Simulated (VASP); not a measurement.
# C: convergence, ion-clamped dielectric tensor

C, Fd-3m (no. 227), 2 atoms in the cell. PBEsol, ion-clamped dielectric tensor and Born charges; PAW potentials C (PBE set). VASP 6.6.1.

Wanted: ion-clamped dielectric constant, mean within 1 %; Born charges within 0.02 e.

Geometry: relaxed with this functional.

POSCAR:
```
C
1.0
    0.0000000000      1.7772217475      1.7772217475
    1.7772217475      0.0000000000      1.7772217475
    1.7772217475      1.7772217475      0.0000000000
C
2
Direct
    0.7500000000      0.7500000000      0.7500000000
    0.5000000000      0.5000000000      0.5000000000
```

The series start from k mesh: 12x12x12; Plane-wave cutoff (eV): 520; SCF threshold (eV): 1e-8; Method: perturbation theory (LEPSILON); Bands in all (NBANDS): default. Each series keeps the choices made before it, and each single choice may use up half of a tolerance.

## k mesh

| k mesh | Ion-clamped dielectric constant, mean | Born charges, largest deviation (e) | SCF iterations | Time (s) |
|---|---|---|---|---|
| 6x6x6 | 6.184 | 0.000 | 83 | 12 |
| 8x8x8 | 5.931 | 0.000 | 81 | 17 |
| 10x10x10 | 5.882 | 0.000 | 85 | 24 |
| 12x12x12 | 5.872 | 0.000 | 85 | 35 |
| 14x14x14 (reference) | 5.871 | 0.000 | 87 | 48 |

Chosen: 10x10x10, the loosest value from which every tighter one stays within half of the tolerance.

## Plane-wave cutoff (eV)

| Plane-wave cutoff (eV) | Ion-clamped dielectric constant, mean | Born charges, largest deviation (e) | SCF iterations | Time (s) |
|---|---|---|---|---|
| 320 | 5.869 | 0.000 | 83 | 11 |
| 400 | 5.883 | 0.000 | 83 | 11 |
| 460 | 5.88 | 0.000 | 81 | 21 |
| 520 | 5.882 | 0.000 | 85 | 24 |
| 640 (reference) | 5.881 | 0.000 | 86 | 29 |

Chosen: 320.

## SCF threshold (eV)

| SCF threshold (eV) | Ion-clamped dielectric constant, mean | Born charges, largest deviation (e) | SCF iterations | Time (s) |
|---|---|---|---|---|
| 1e-6 | 5.869 | 0.000 | 70 | 10 |
| 1e-7 | 5.869 | 0.000 | 72 | 10 |
| 1e-8 (reference) | 5.869 | 0.000 | 83 | 11 |

Chosen: 1e-6.

## Method

| Method | Ion-clamped dielectric constant, mean | Born charges, largest deviation (e) | SCF iterations | Time (s) |
|---|---|---|---|---|
| perturbation theory (LEPSILON) | 5.869 | 0.000 | 70 | 10 |
| LEPSILON with LPEAD | 5.85 | 0.000 | 52 | 10 |
| LEPSILON with LPEAD, IPEAD 2 | 5.826 | 0.000 | 52 | 9.8 |
| finite field 0.01 eV/A | 5.835 | 0.000 | 62 | 294 |

Chosen: perturbation theory (LEPSILON); no other choice that stays within half of the tolerance saves 30 % of the time.

## Empty bands

| Empty bands | Ion-clamped dielectric constant, mean | Born charges, largest deviation (e) | SCF iterations | Time (s) |
|---|---|---|---|---|
| default | 5.869 | 0.000 | 70 | 10 |
| one | 5.869 | 0.000 | 73 | 8.2 |
| many | 5.869 | 0.000 | 61 | 14 |

Chosen: default.

## All choices together

| Input | Ion-clamped dielectric constant, mean | Born charges, largest deviation (e) |
|---|---|---|
| program defaults, k mesh 8x8x8 (naive) | 5.903 | 0.000 |
| chosen settings | 5.869 | 0.000 |
| reference settings throughout | 5.87 | 0.000 |

The tolerance is met.

## The input

INCAR:
```
  PREC = Accurate
  ENCUT = 320
  EDIFF = 1E-6
  ISMEAR = 0
  SIGMA = 0.02
  LREAL = F
  LASPH = T
  ALGO = Normal
  NELM = 120
  LWAVE = F
  LCHARG = F
  GGA = PS
  LEPSILON = T
  KPAR = 2
```

KPOINTS:
```
Automatic mesh
0
Gamma
  10 10 10
  0 0 0
```

Commands:
```
cat potpaw_PBE.64/C/POTCAR > POTCAR
mpirun -np 2 vasp_std > vasp.out
```

The naive input happens to agree within the tolerance here, in 3.7 s.

Limits: the cell was relaxed beforehand at a higher cutoff and on a dense mesh; whether these settings would do for relaxing it wasn't tried.

The chosen input took VASP 6.6.1 10 s on 2 cores (Intel Xeon Platinum 8259CL @ 2.50GHz (Skylake/Cascade Lake)), a shared host.

## An input that fails: one k point for a small cell

It runs to its end, but against the unchanged starting input it is off by 1329 % in the ion-clamped dielectric constant, mean, 0.000 e in the Born charges.

k mesh: 12 × 12 × 12 becomes 1 × 1 × 1.

Changes against the starting input:
```
- KPAR = 2
+ KPAR = 1
```
